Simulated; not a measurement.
This input for EuSe (rocksalt structure) was spoiled on purpose:

```yaml
crystal:
  lattice:
    - [0.0, 3.0539020897, 3.0539020897]
    - [3.0539020897, 0.0, 3.0539020897]
    - [3.0539020897, 3.0539020897, 0.0]
  atoms:
    - { symbol: Eu, position: [0.5, 0.5, 0.5], spin: 7.0 }
    - { symbol: Se, position: [0.0, 0.0, 0.0] }
basis:
  ecutwfc: 420
  ecutrho_ratio: 4
kpoints:
  mp_grid: { grid: [10, 10, 10] }
hamiltonian:
  xc: pbe
scf:
  occupations: { method: gaussian, width: 0.05 }
  max_iter: 60
output:
  forces: true
  stress: true
magnetization:
  spin_polarized: true
total_charge: -6
```

Launched as:
```sh
dft run input.yaml --threads 2 --pin off --max-ram 2662MiB --backend cpu --events-out ev --progress --plain --runs-dir out
```

What the program printed:

SCF trace (energy estimate counted from the last row):
```
iteration   ΔE (eV)  density residual (eV)  M (μB)
        1   163.522                 7.51e2   1.042
        2   -34.592                 7.59e1   6.088
        3   -14.260                 4.37e1   6.316
        4     6.264                 3.10e0   7.185
        5     3.975                 2.53e0   7.634
        6     2.169                 1.41e0   7.854
        7     1.142                7.38e-1   7.982
        8     0.166                1.30e-1   8.016
        9     0.096                7.61e-2   7.983
       10     0.010                7.49e-3   7.897
       11  -2.3e-05                1.96e-4   7.903
        …         …                      …       …
       14   1.0e-06                2.70e-7   7.900
       15     0.000                1.28e-7   7.900
       16     0.000               3.80e-10   7.900
       17     0.000               8.29e-11   7.900
```

```
SCF 1 converged in 17 iterations: F = -14162.439252 eV  dr2 = 8.29e-11
SCF converged after 17 iterations
Magnetization: 7.8997 μB (23.4499 up, 15.5501 down)
Absolute magnetization: 7.9645 μB (∫|ρ↑−ρ↓|, with the PAW one-centre terms)
Per-site moments (μB) at R_I (Å): [(7.30158, 1.25973), (0.07319, 1.25973)]
Free energy (F): -14162.439252 eV
E sigma→0 (E₀):  -14162.438157 eV
Entropy (-TS):   -0.002190 eV (-1.095 meV/atom)
Fermi energy:    13.804622 eV
--- Forces (eV/Å), atoms counted from 1 ---
  atom   1  Eu     0.00000000     0.00000000     0.00000000
  atom   2  Se     0.00000000     0.00000000     0.00000000
--- Stress (GPa, compression-positive) ---
      -32.803926       0.000000       0.000000
        0.000000     -32.803926       0.000000
        0.000000       0.000000     -32.803926
  P = ⅓ Tr σ = -32.8039 GPa (-328.039 kbar)
```

**Question.** What is wrong with it?

**Answer.** A charge that the system can't hold. Against the sound input: total_charge: -6 (the cap on iterations is only a precaution).

The run converged all the same; its pressure of -33 GPa shows the fault against the sound run's. The net charge is balanced by a uniform background. It ran for 9.4 s on 2 threads of Arm Neoverse V2 (shared host), peak memory 0.46 GiB. The run before the change (PBE, 420 eV, 10×10×10 mesh) gave:

```tsv
run	P (GPa)	gap on the mesh (eV)	cell moment (μB)	largest force component (eV/Å)
sound	0.0	metal	6.99	0.000
spoiled	-32.8	metal	7.90	0.000
```

The two runs also differ in their start: the sound one had the moments 7.46, 0.00 μB typed, and went on from the state of an earlier run.

The start was a prototype's sites filled with these elements; the Crystallography Open Database holds the compound in this structure.

Of that run: Semilocal functionals without a Hubbard U often give a metal, as here, for f-electron compounds that are insulators. The run wasn't fully tested for a lower electronic state.
